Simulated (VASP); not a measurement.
# ZrB (Cmmm) in VASP: further runs, part 2 of 2

VASP 6.6.1.

## Step 3: RPA correlation energy, PBE (volume scaled by 0.96)

Contents of POSCAR:

```
ZrB
1.0
    1.9349243528     -1.9588789765      0.0000000000
    1.9349243528      1.9588789765      0.0000000000
    0.0000000000      0.0000000000      3.9596964714
Zr B
1 1
Direct
    0.0000000000      0.0000000000      0.5000000000
    0.5000000000      0.5000000000      0.5000000000
```

Contents of INCAR.step1:

```
PREC = Accurate
ENCUT = 350
EDIFF = 1E-8
ISMEAR = 0
SIGMA = 0.05
LREAL = F
LASPH = T
NELM = 80
ALGO = Normal
LWAVE = T
LCHARG = F
GGA = PE
```

Contents of INCAR.step2:

```
PREC = Accurate
ENCUT = 350
EDIFF = 1E-8
ISMEAR = 0
SIGMA = 0.05
LREAL = F
LASPH = T
NELM = 1
ALGO = EIGENVAL
LWAVE = F
LCHARG = F
GGA = PE
LHFCALC = T
AEXX = 1.0
ALDAC = 0.0
AGGAC = 0.0
ISTART = 1
PRECFOCK = Fast
```

Contents of INCAR.step3:

```
PREC = Accurate
ENCUT = 350
EDIFF = 1E-8
ISMEAR = 0
SIGMA = 0.05
LREAL = F
LASPH = T
NELM = 1
ALGO = Exact
LWAVE = T
LCHARG = F
GGA = PE
NBANDS = 453
LOPTICS = T
ISTART = 1
```

Contents of INCAR.step4:

```
PREC = Accurate
ENCUT = 350
EDIFF = 1E-8
ISMEAR = 0
SIGMA = 0.05
LREAL = F
LASPH = T
NELM = 80
ALGO = ACFDT
LWAVE = F
LCHARG = F
GGA = PE
NBANDS = 453
ENCUTGW = 250
NOMEGA = 12
ISTART = 1
PRECFOCK = Fast
```

Contents of KPOINTS:

```
Automatic mesh
0
Gamma
  5 5 3
```

Potentials or basis: VASP PAW PBE potentials, release 64 (Zr_sv_GW, B_GW).

Run with:

```sh
$ cat potpaw_PBE.64/Zr_sv_GW/POTCAR potpaw_PBE.64/B_GW/POTCAR > POTCAR
$ cp INCAR.step1 INCAR
$ mpirun -np 1 vasp_std > vasp.out
$ cp INCAR.step2 INCAR
$ mpirun -np 1 vasp_std > vasp.out
$ cp INCAR.step3 INCAR
$ mpirun -np 1 vasp_std > vasp.out
$ cp INCAR.step4 INCAR
$ mpirun -np 1 vasp_std > vasp.out
```

OUTCAR:

```text
PREC = Accurate
   ENCUT = 350
   EDIFF = 1E-8
   ISMEAR = 0
   LREAL = F
   LASPH = T
   NELM = 80
   GGA = PE
   ENCUTGW = 250
   ISTART = 1
   PRECFOCK = Fast

 ion  position               nearest neighbor table
   1  0.000  0.000  0.500-   2 1.93   2 1.93   2 1.96   2 1.96
   2  0.500  0.500  0.500-   1 1.93   1 1.93   1 1.96   1 1.96

  LATTYP: Found a base centered orthorhombic cell.
 ALAT       =     3.8698487056
 B/A-ratio  =     1.0123801345
 C/A-ratio  =     1.0232173846

  Lattice vectors:

 A1 = (   1.9349243528,  -1.9588789765,   0.0000000000)
 A2 = (   1.9349243528,   1.9588789765,   0.0000000000)
 A3 = (   0.0000000000,   0.0000000000,   3.9596964714)

Analysis of symmetry for initial positions (statically):
=====================================================================
 Subroutine PRICEL returns:
 Original cell was already a primitive cell.

 Routine SETGRP: Setting up the symmetry group for a
 base centered orthorhombic supercell.

 Subroutine GETGRP returns: Found  8 space group operations
 (whereof  8 operations were pure point group operations)
 out of a pool of  8 trial point group operations.

The static configuration has the point symmetry D_2h.

Analysis of symmetry for dynamics (positions and initial velocities):
=====================================================================
 Subroutine PRICEL returns:
 Original cell was already a primitive cell.

 Routine SETGRP: Setting up the symmetry group for a
 base centered orthorhombic supercell.

 Subroutine GETGRP returns: Found  8 space group operations
 (whereof  8 operations were pure point group operations)
 out of a pool of  8 trial point group operations.

The dynamic configuration has the point symmetry D_2h.

 Subroutine INISYM returns: Found  8 space group operations
 (whereof  8 operations are pure point group operations),
 and found     1 'primitive' translations

----------------------------------------------------------------------------------------
[... 73 lines left out ...]
   ions per type =               1   1
   NGX,Y,Z   is equivalent  to a cutoff of  10.87, 10.87, 10.08 a.u.
   NGXF,Y,Z  is equivalent  to a cutoff of  21.74, 21.74, 20.15 a.u.
 SYSTEM =  unknown system
   PREC   = accura    normal or accurate (medium, high low for compatibility)
   ISTART =      1    job   : 0-new  1-cont  2-samecut
   ICHARG =      0    charge: 1-file 2-atom 10-const
   ISPIN  =      1    spin polarized calculation?
   LNONCOLLINEAR =      F non collinear calculations
   LSORBIT =      F    spin-orbit coupling
   LASPH  =      T    aspherical Exc in radial PAW
   ENCUT  =  350.0 eV  25.72 Ry    5.07 a.u.   4.20  4.20  6.04*2*pi/ulx,y,z
   NELM   =     80;   NELMIN=  2; NELMDL=  0     # of ELM steps
   EDIFF  = 0.1E-07   stopping-criterion for ELM
   LREAL  =      F    real-space projection
   EDIFFG = 0.1E-06   stopping-criterion for IOM
   NSW    =      0    number of steps for IOM
   IBRION =     -1    ionic relax: 0-MD 1-quasi-New 2-CG
   NFREE  =      0    steps in history (QN), initial steepest desc. (CG)
   ISIF   =      0    stress and relaxation
   ISYM   =      3    0-nonsym 1-usesym 2-fastsym
   POTIM  = 0.5000    time-step for ionic-motion
   TEBEG  =    0.0;   TEEND  =   0.0 temperature during run
   PSTRESS=    0.0 pullay stress
   NELECT =      15.0000    total number of electrons
   NUPDOWN=      -1.0000    fix difference up-down
   EMIN   =  10.00;   EMAX   =-10.00  energy-range for DOS
   EFERMI =   0.00;   METHOD = LEGACY
   ISMEAR =     0;   SIGMA  =   0.05  broadening in eV -4-tet -1-fermi 0-gaus
   EFERMI_NEDOS =   21; number of points for ismear=-14 and -15
   IALGO  =     38    algorithm
   IMIX   =      4    mixing-type and parameters
     AMIX     =   0.40;   BMIX     =  1.00
     AMIX_MAG =   1.60;   BMIX_MAG =  1.00
  volume/ion in A,a.u.               =      15.01       101.28
  Fermi-wavevector in a.u.,A,eV,Ry     =   1.299124  2.454989 22.962883  1.687724
  Thomas-Fermi vector in A             =   2.430408
   LORBIT       =      0    0 simple, 1 ext, 2 COOP (PROOUT), +10 PAW based schemes
   GGA     = PE    functional components
   LHFCALC =     T    Hartree Fock is set to
   PRECFOCK=fast      Normal, Fast or Accurate (Low or Medium for compatibility)
   ENCUT4O =  -1.0   cutoff for four orbital integrals eV
   NKREDX  =     1    reduce k-point grid by
   NKREDY  =     1    reduce k-point grid by
   NKREDZ  =     1    reduce k-point grid by
   AEXX    =    1.0000 exact exchange contribution
   HFSCREEN=    0.0000 screening length (either q_TF or 0.3 A-1)
   HFSCREENC=   0.0000 screening length for correlation (either q_TF or 0.3 A-1)
   ENCUTFOCK=  -1.0 apply spherical cutoff to Coloumb kernel
   IVDW    =     0    specifies the selected vdW correction
   LEPSILON=     F    determine dielectric tensor
   LRPA    =     F    only Hartree local field effects (RPA)
   LRPAFORCE           =     F    calculate RPA forces
   ENCUTGW             = 250.0    cutoff for response function in eV
   ENCUTGWSOFT         = 200.0    soft cutoff for Coulomb kernel in GW response function in eV
   ENCUTLF             =  -1.0    cutoff for local field effects
   NELMGW              =     1    number of iterations in solving QP/BSE equation
   NELMHF              =     1    number of iterations in the inner HF iteration
   NKREDLFX            =     1    NKREDLFY  =   1   NKREDLFZ  =   1
 non-spin polarized calculation
 Gauss-broadening in eV      SIGMA  =   0.05
  energy-cutoff  :      350.00
  volume of cell :       30.02
 maximum number of plane-waves:       453
 NGX is ok and might be reduce to    18
  NGX = 10; NGY = 10; NGZ = 14
   NGX =  9   NGY =  9   NGZ = 13
 maximum number of plane-waves:       278

      cutoff energy     smooth cutoff   RPA   correlation   Hartree contr. to MP2
---------------------------------------------------------------------------------
            250.000           200.000      -24.8159157040      -51.4851607072
            238.095           190.476      -24.6608140957      -51.3136876890
            226.757           181.406      -24.4954751617      -51.1304468360
            215.959           172.768      -24.3175164823      -50.9326223876
            205.676           164.541      -24.1299119906      -50.7233672162
            195.882           156.705      -23.9325094471      -50.5021800267
            186.554           149.243      -23.7244713799      -50.2679101346
            177.670           142.136      -23.5070428275      -50.0217094515
  linear regression
  converged value                          -26.7666515291      -53.6684336097
```

OUTCAR.step2:

```text
PREC = Accurate
   ENCUT = 350
   EDIFF = 1E-8
   ISMEAR = 0
   LREAL = F
   LASPH = T
[... 470 lines left out ...]
 -----------------------------------------------------------------------------------
      0.00000      0.00000      1.97985         0.000000     -0.000000      0.000000
      1.93492      0.00000      1.97985         0.000000      0.000000      0.000000
 -----------------------------------------------------------------------------------
    total drift:                               -0.000000      0.000000      0.000000

  FREE ENERGIE OF THE ION-ELECTRON SYSTEM (eV)
  ---------------------------------------------------
  free  energy   TOTEN  =       -18.6968815041 eV

  energy  without entropy=      -18.6915325682  energy(sigma->0) =      -18.69420704
```

It took 19 min on 1 thread of AMD EPYC 9R45 (Zen 5), shared host; peak memory 0.43 GiB.

What came out:

| Item | Value |
| --- | --- |
| Band gap on the k mesh, mean-field level | none (metal or under the smearing width) |
| RPA correlation energy | -13.383 eV/atom |
| RPA total energy per cell | -45.464 eV |
| RPA correlation energy per cell | -26.767 eV |

Caveat: the k mesh is coarse (spacing up to 0.53 Å⁻¹), so the values aren't converged; the ground state has no gap, which makes the many-body step unreliable.
